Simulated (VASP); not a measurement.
# In (Pm-3m) in VASP: single point with PBE

Aim: the single point of In with PBE.

Program: VASP 6.6.1. These are calculated values, not measurements. Logs are shortened: lines on timing, memory, paths and dates and some standing lists are left out, and cuts for length are marked.

**1. The undisturbed crystal**

It takes space group Pm-3m (No. 221, cubic). Conventional cell: a = 3.087 Å, b = 3.087 Å, c = 3.087 Å, α = 90.00°, β = 90.00°, γ = 90.00°. Around In (site symmetry m-3m) lie 6 In at 3.09 Å.

This isn't the form of In at room conditions, which is tetragonal.

**2. Single point, PBE (volume scaled by 0.97)**

INCAR

```
SYSTEM = In
ALGO     = Normal         ! electronic algorithm
EDIFF    = 1E-6           ! SCF threshold, eV
ENCUT    = 520            ! plane-wave cutoff, eV
GGA      = PE             ! functional
ISIF     = 2              ! what is computed and relaxed
ISMEAR   = -1             ! smearing method
LASPH    = .True.         ! aspherical terms in the spheres
LCHARG   = .True.         ! write CHGCAR
LELF     = .True.         ! ELF
LREAL    = .False.        ! projectors in reciprocal space
LVHAR    = .True.       
LWAVE    = .False.        ! write WAVECAR
NBANDS   = 12             ! bands
NELM     = 100            ! most SCF steps
PREC     = Accurate       ! precision mode
SIGMA    = 0.03           ! smearing width, eV
```

KPOINTS

```
k-points
0
Gamma
  12 12 12
  0 0 0
```

POSCAR

```
In
1.0
    3.0556603038      0.0000000000      0.0000000000
    0.0000000000      3.0556603038      0.0000000000
    0.0000000000      0.0000000000      3.0556603038
In
1
Direct
    0.0000000000      0.0000000000      0.0000000000
```

Potentials or basis: VASP PAW PBE potentials, release 64 (In_d).

Started as:

```console
cat potpaw_PBE.64/In_d/POTCAR > POTCAR
mpirun -np 1 vasp_std > vasp.out
```

OUTCAR:

```text
SYSTEM = In
   EDIFF = 1E-6
   ENCUT = 520
   GGA = PE
   ISIF = 2
   ISMEAR = -1
   LASPH = .True.
   LREAL = .False.
   NELM = 100
   PREC = Accurate

 ion  position               nearest neighbor table
   1  0.000  0.000  0.000-

  LATTYP: Found a simple cubic cell.
 ALAT       =     3.0556603038

  Lattice vectors:

 A1 = (   3.0556603038,   0.0000000000,   0.0000000000)
 A2 = (   0.0000000000,   3.0556603038,   0.0000000000)
 A3 = (   0.0000000000,   0.0000000000,   3.0556603038)

Analysis of symmetry for initial positions (statically):
=====================================================================
 Subroutine PRICEL returns:
 Original cell was already a primitive cell.

 Routine SETGRP: Setting up the symmetry group for a
 simple cubic supercell.

 Subroutine GETGRP returns: Found 48 space group operations
 (whereof 48 operations were pure point group operations)
 out of a pool of 48 trial point group operations.

The static configuration has the point symmetry O_h .

Analysis of symmetry for dynamics (positions and initial velocities):
=====================================================================
 Subroutine PRICEL returns:
 Original cell was already a primitive cell.

 Routine SETGRP: Setting up the symmetry group for a
 simple cubic supercell.

 Subroutine GETGRP returns: Found 48 space group operations
 (whereof 48 operations were pure point group operations)
 out of a pool of 48 trial point group operations.

The dynamic configuration has the point symmetry O_h .

 Subroutine INISYM returns: Found 48 space group operations
 (whereof 48 operations are pure point group operations),
 and found     1 'primitive' translations

----------------------------------------------------------------------------------------

                                     Primitive cell

  volume of cell :      28.5309

  direct lattice vectors                    reciprocal lattice vectors
     3.055660304  0.000000000  0.000000000     0.327261508  0.000000000  0.000000000
     0.000000000  3.055660304  0.000000000     0.000000000  0.327261508  0.000000000
     0.000000000  0.000000000  3.055660304     0.000000000  0.000000000  0.327261508

  length of vectors
     3.055660304  3.055660304  3.055660304     0.327261508  0.327261508  0.327261508

  position of ions in fractional coordinates (direct lattice)
     0.000000000  0.000000000  0.000000000
[... 76 lines left out ...]
   EDIFF  = 0.1E-05   stopping-criterion for ELM
   LREAL  =      F    real-space projection
   EDIFFG = 0.1E-04   stopping-criterion for IOM
   NSW    =      0    number of steps for IOM
   IBRION =     -1    ionic relax: 0-MD 1-quasi-New 2-CG
   NFREE  =      0    steps in history (QN), initial steepest desc. (CG)
   ISIF   =      2    stress and relaxation
   ISYM   =      2    0-nonsym 1-usesym 2-fastsym
   POTIM  = 0.5000    time-step for ionic-motion
   TEBEG  =    0.0;   TEEND  =   0.0 temperature during run
   PSTRESS=    0.0 pullay stress
   NELECT =      13.0000    total number of electrons
   NUPDOWN=      -1.0000    fix difference up-down
   EMIN   =  10.00;   EMAX   =-10.00  energy-range for DOS
   EFERMI =   0.00;   METHOD = LEGACY
   ISMEAR =    -1;   SIGMA  =   0.03  broadening in eV -4-tet -1-fermi 0-gaus
   EFERMI_NEDOS =   21; number of points for ismear=-14 and -15
   IALGO  =     38    algorithm
   IMIX   =      4    mixing-type and parameters
     AMIX     =   0.40;   BMIX     =  1.00
     AMIX_MAG =   1.60;   BMIX_MAG =  1.00
  volume/ion in A,a.u.               =      28.53       192.54
  Fermi-wavevector in a.u.,A,eV,Ry     =   1.259750  2.380581 21.592023  1.586969
  Thomas-Fermi vector in A             =   2.393294
   LORBIT       =      0    0 simple, 1 ext, 2 COOP (PROOUT), +10 PAW based schemes
   GGA     = PE    functional components
   LHFCALC =     F    Hartree Fock is set to
   AEXX    =    0.0000 exact exchange contribution
   IVDW    =     0    specifies the selected vdW correction
   LEPSILON=     F    determine dielectric tensor
   LRPA    =     F    only Hartree local field effects (RPA)
 non-spin polarized calculation
  energy-cutoff  :      520.00
  volume of cell :       28.53
 maximum number of plane-waves:       804
 NGX is ok and might be reduce to    24
   NGX = 11   NGY = 11   NGZ = 11

 number of electron      12.9999993 magnetization

 Free energy of the ion-electron system (eV)
  ---------------------------------------------------
  ext. energy  EPLUGINS =         0.00000000
  ---------------------------------------------------
  free energy    TOTEN  =        -2.46213916 eV

  energy without entropy =       -2.46115426  energy(sigma->0) =       -2.46164671

 E-fermi :   6.3666     XC(G=0):  -9.7705

 val. band max:        6.3138927917   @ k =   0.3333   0.1667   0.0833
 cond. band min:       6.4550147667   @ k =   0.5000   0.5000   0.3333
 fundamental gap:      0.1411219750
 Fermi energy:         6.3665677461

 k-point     1 :       0.0000    0.0000    0.0000
  band No.  band energies     occupation
      1      -8.5589      2.00000
      2      -8.5589      2.00000
      3      -7.8512      2.00000
      4      -7.8512      2.00000
      5      -7.8512      2.00000
      6      -2.6026      2.00000
      7      13.6791      0.00000
      8      13.6791      0.00000
      9      13.6791      0.00000
     10      16.8713      0.00000
     11      16.8713      0.00000
     12      17.9976      0.00000
[... 331 lines left out ...]
 k-point    24 :       0.4167    0.3333    0.0000
  band No.  band energies     occupation
      1      -8.3266      2.00000
      2      -8.2579      2.00000
      3      -8.0136      2.00000
      4      -7.9754      2.00000
      5      -7.8127      2.00000
      6       2.1171      2.00000
      7       5.6949      2.00000
      8       8.4672      0.00000
      9      12.6857      0.00000
     10      18.4907      0.00000
     11      20.2284      0.00000
     12      22.0474      0.00000

 [... further k-points ...]
[... 5 lines left out ...]
  --------------------------------------------------------------------------------------
  -------------------------------------------------------------------------------------
  Total        0.1714308      0.1714308      0.1714308     -0.0000000     -0.0000000      0.0000000
  in kB        9.6268518      9.6268518      9.6268518     -0.0000000     -0.0000000      0.0000000
  external PRESSURE =       9.6268518 kB  Pullay stress =       0.0000000 kB

 VOLUME and BASIS-vectors are now :
 -----------------------------------------------------------------------------
  energy-cutoff  :      520.00
  volume of cell :       28.53
      direct lattice vectors                 reciprocal lattice vectors
     3.055660304  0.000000000  0.000000000     0.327261508  0.000000000  0.000000000
     0.000000000  3.055660304  0.000000000     0.000000000  0.327261508  0.000000000
     0.000000000  0.000000000  3.055660304     0.000000000  0.000000000  0.327261508

 POSITION                                       TOTAL-FORCE (eV/Angst)
 -----------------------------------------------------------------------------------
      0.00000      0.00000      0.00000         0.000000      0.000000      0.000000
 -----------------------------------------------------------------------------------
    total drift:                                0.000000     -0.000000      0.000000

  FREE ENERGIE OF THE ION-ELECTRON SYSTEM (eV)
  ---------------------------------------------------
  free  energy   TOTEN  =        -2.4621391618 eV

  energy  without entropy=       -2.4611542635  energy(sigma->0) =       -2.46164671
```

OSZICAR:

```text
N       E                     dE             d eps       ncg     rms          rms(c)
DAV:   1     0.791750547219E+02    0.79175E+02   -0.62436E+03  2032   0.131E+03
DAV:   2     0.159928798861E+01   -0.77576E+02   -0.75641E+02  2096   0.291E+02
DAV:   3    -0.238732702824E+01   -0.39866E+01   -0.39758E+01  2412   0.669E+01
DAV:   4    -0.248280061635E+01   -0.95474E-01   -0.95445E-01  2540   0.105E+01
DAV:   5    -0.248721438250E+01   -0.44138E-02   -0.44136E-02  2716   0.194E+00    0.239E+00
DAV:   6    -0.246526903660E+01    0.21945E-01   -0.41082E-02  2492   0.401E+00    0.117E+00
DAV:   7    -0.246217197360E+01    0.30971E-02   -0.12492E-02  2676   0.204E+00    0.261E-01
DAV:   8    -0.246212390296E+01    0.48071E-04   -0.10426E-03  2364   0.493E-01    0.276E-02
DAV:   9    -0.246213657974E+01   -0.12677E-04   -0.26598E-05  2744   0.650E-02    0.198E-02
DAV:  10    -0.246213873713E+01   -0.21574E-05   -0.34772E-06  2228   0.188E-02    0.468E-03
DAV:  11    -0.246213916181E+01   -0.42468E-06   -0.10298E-07  1296   0.433E-03
   1 F= -.24621392E+01 E0= -.24616467E+01  d E =-.984898E-03
```

Wall time 8.8 s (1 thread of Intel Xeon Platinum 8559C (Emerald Rapids), shared host); peak memory 0.15 GiB.

Results:

```yaml
Free_energy: -2.4621 eV
Pressure: 1.0 GPa
Band_gap_on_the_k_mesh: none (metal or under the smearing width)
```

Levels at points of the mesh, in eV from the Fermi level:
| k point | band 2 | band 3 | band 4 | band 5 | band 6 | band 7 | band 8 | band 9 | band 10 | band 11 |
| --- | --- | --- | --- | --- | --- | --- | --- | --- | --- | --- |
| (0.00, 0.00, 0.00) | -14.93 | -14.22 | -14.22 | -14.22 | -8.97 | 7.31 | 7.31 | 7.31 | 10.50 | 10.50 |
| (0.50, 0.00, 0.00) | -14.44 | -14.41 | -14.41 | -14.20 | -5.35 | -3.32 | 10.36 | 10.36 | 12.73 | 12.80 |
| (0.50, 0.50, 0.00) | -14.65 | -14.39 | -14.39 | -14.01 | -1.59 | -0.57 | -0.57 | 3.93 | 13.89 | 15.32 |
| (0.50, 0.50, 0.50) | -14.66 | -14.66 | -14.00 | -14.00 | 2.14 | 2.14 | 2.14 | 2.84 | 7.22 | 7.22 |
